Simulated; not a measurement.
# ScAl3N4: the band gap up the ladder of functionals

One table from this session's results is given with a row withheld; the runs are named, their logs left out.

Code: an electronic-structure code. PAW datasets, plane waves. Values at 0 K without nuclear motion; spin polarisation is off, and the phase may be a hypothetical one.

## The system as given

The cell was relaxed beforehand with r2SCAN.

Space group Cm (No. 8), monoclinic; conventional cell a = 11.563 Å, b = 3.205 Å, c = 5.596 Å, β = 118.9°, 11.34 Å³ an atom. Around Al lie 4 N at 1.91–1.97 Å; around Al lie 4 N at 1.86–1.96 Å; around N lie 3 Al at 1.90–1.91 Å and 1 Sc at 2.06 Å; around N lie 4 Al at 1.95–1.97 Å; around Al lie 4 N at 1.88–1.95 Å.

Coordinates:

```
Al N Sc
1.0
     5.78065   -1.60257   -0.10126
     5.78065    1.60257   -0.10126
    -2.62166    0.00000    4.94418
Al N Sc
3 4 1
Cartesian
  -0.8860 0.0000 1.6137
  0.5114 0.0000 4.4738
  3.6315 0.0000 4.0609
  9.0339 0.0000 0.4418
  -1.2216 0.0000 3.5530
  1.9294 0.0000 3.2720
  5.7991 0.0000 0.9817
  7.6344 0.0000 1.9577
```

Set-up of the first run:

Input file input.yaml:

```yaml
crystal:
  lattice:
    - [5.7806530363, -1.6025682855, -0.1012606922]
    - [5.7806530363, 1.6025682855, -0.1012606922]
    - [-2.621655176, 0.0, 4.9441780172]
  atoms:
    - { symbol: Al, position: [-0.0026481213, -0.0026481213, 0.3262818176] }
    - { symbol: Al, position: [0.2517596921, 0.2517596921, 0.915173348] }
    - { symbol: "N", position: [0.8091702517, 0.8091702517, 0.1224974321] }
    - { symbol: "N", position: [0.057830202, 0.057830202, 0.7209936224] }
    - { symbol: Al, position: [0.5050501748, 0.5050501748, 0.8420330668] }
    - { symbol: Sc, position: [0.7571630129, 0.7571630129, 0.4269662154] }
    - { symbol: "N", position: [0.3199270739, 0.3199270739, 0.6748905223] }
    - { symbol: "N", position: [0.551747714, 0.551747714, 0.2211639755] }
kpoints:
  mp_grid: { grid: [8, 8, 6] }
  band_path:
    path:
      - [[0.0, 0.0, 0.0], [-0.2750801606453, 0.2750801606453, 3.534874253639e-18]]
      - [[0.2750801606453, 0.7249198393547, -6.634887554362e-18], [0.5, 0.5, -6.634887554362e-18], [0.0, 0.0, 0.0], [0.5, 0.5, -0.5], [0.2500055356462, 0.7499944643538, -0.5]]
      - [[-0.2500055356462, 0.2500055356462, -0.5], [2.245780041245e-19, 2.245780041245e-19, -0.5], [0.0, 0.0, 0.0]]
      - [[-2.714396535666e-17, 0.5, -0.5], [0.0, 0.0, 0.0], [-5.535848168468e-17, 0.5, -3.317443777181e-18]]
    npoints: 10
hamiltonian:
  xc: pbe
scf:
  occupations: { method: fermi_dirac, width: 0.02 }
  n_extra_bands: 6
output:
  forces: true
  stress: true
  eigenvalues: true
  write_density: true
  write_potential: true
  elf: true
  volumetric_format: npy
```

Command:

```
$ dft run input.yaml --threads 4 --pin off --max-ram 6451MiB --backend cpu --events-out ev --progress --plain --runs-dir out
```

Steps of the session up to this table: PBE bands along the symmetry lines; r2SCAN at the same geometry; HSE06; PBE0.

One of the session's tables, all rows but one given; the rest of the session is left out.

```
 level  gap (eV)
   PBE         ?
r2SCAN      4.26
 HSE06      5.03
  PBE0      5.76
```

**Question.** Estimate the row for PBE.

As computed: gap (eV): 3.69. In the column «gap (eV)» it is the lowest.

Meshes: PBE 8×8×6, r2SCAN 8×8×6, HSE06 6×6×4, PBE0 6×6×4

What this shows: PBE gives the least gap, 3.69 eV, and PBE0 the largest, 5.76 eV. Against HSE06, PBE is short by 1.34 eV, at 73 % of it, and r2SCAN 85 %. PBE0 lies 0.73 eV above HSE06, which differs from it by screening the long-range exchange.

To keep in mind: Warnings in the runs' records: stress scf threshold loose, stress exchange threshold loose.

Wall times with 8 atoms in the input: PBE band structure, 9.4 s; r2SCAN single point, 15 s; HSE06 single point, 3 min; PBE0 single point, 3 min. They ran on 4 threads of Arm Neoverse V2. Each time covers all that its run computed. The hosts were shared, so the times are rough. The program was a development build.
